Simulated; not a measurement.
**Relaxing copper (omega (AlB2-type))**

Method: DFT, revPBE, plane waves (420 eV) with PAW, scalar-relativistic. (PAW data from PBE, frozen cores regenerated.)

k-point mesh 9×9×13, Fermi-Dirac smearing 0.1 eV, no spin polarisation. Cell and atoms relax.

Starting structure:

```xyz
3
Lattice="4.0563 0.0000 0.0000 -2.0281 3.5128 0.0000 0.0000 0.0000 2.4865" Properties=species:S:1:pos:R:3 pbc="T T T"
Cu    0.0000    0.0000    0.0000
Cu    0.0000    2.3419    1.2432
Cu    2.0281    1.1709    1.2432
```

**Question.** What cell does the relaxation end in?

**Answer.** P6/mmm with a = 4.162 Å, c = 2.500 Å (c/a = 0.601); 12.50 Å³ per atom against 11.81 at the start (5.8 %).

**Question.** How much energy does the relaxation gain?

**Answer.** 19.0 meV per atom.

Run time: the revPBE relaxation behind this (3 atoms in its input) needed 19 s (wall time) on 2 threads (processor not recorded). The program was a development build.
